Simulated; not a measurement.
# Nb2O5: stable or not

The cell was found from a structure generator's guess, not taken from experiment.

All numbers below come from DFT PBE, scalar-relativistic, plane waves, PAW. The final run on the 7-atom cell used 420 eV, a Γ-centred 6×6×8 mesh, 0.02 eV smearing and no spin polarisation.

```cif
data_structure
_symmetry_space_group_name_H-M 'P6/mmm'
_symmetry_Int_Tables_number 191
_cell_length_a 6.6127
_cell_length_b 6.6127
_cell_length_c 3.8981
_cell_angle_alpha 90.000
_cell_angle_beta 90.000
_cell_angle_gamma 120.000
_cell_volume 147.62
loop_
_atom_site_label
_atom_site_type_symbol
_atom_site_symmetry_multiplicity
_atom_site_Wyckoff_symbol
_atom_site_fract_x
_atom_site_fract_y
_atom_site_fract_z
_atom_site_occupancy
Nb1 Nb 2 d 0.33333 0.66667 0.50000 1
O1 O 2 c 0.33333 0.66667 0.00000 1
O2 O 3 g 0.00000 0.50000 0.50000 1
```

Energies over the elements count from the elements' standard structures at the same level (O₂ as a molecule), with no fitted energy shifts.

Task: These tests were run: energy against the elements; phonons on a 1×1×2 q mesh. What do they show?

Result:

| test | result |
| --- | --- |
| energy against the elements | −2.591 eV/atom |
| phonons on a 1×1×2 q mesh | imaginary modes down to 231i cm⁻¹ |

It fails one test: phonons on a 1×1×2 q mesh. So it isn't even a local minimum.

The run for the phonons used a 6×6×8 k mesh.

Wall-clock times, where recorded: PBE single point (7 atoms), 0.85 s; PBE cell relaxation (7 atoms), 6.3 s; PBE phonon run, 5.3 min. They ran on 4 threads of Arm Neoverse V2. Launch command: `dft run input.yaml --threads 4 --pin off --max-ram 8192MiB --backend cpu --events-out ev --progress --plain --runs-dir out`. The times give a sense of scale, and aren't a controlled comparison. The hosts were shared, and the program was a development build.
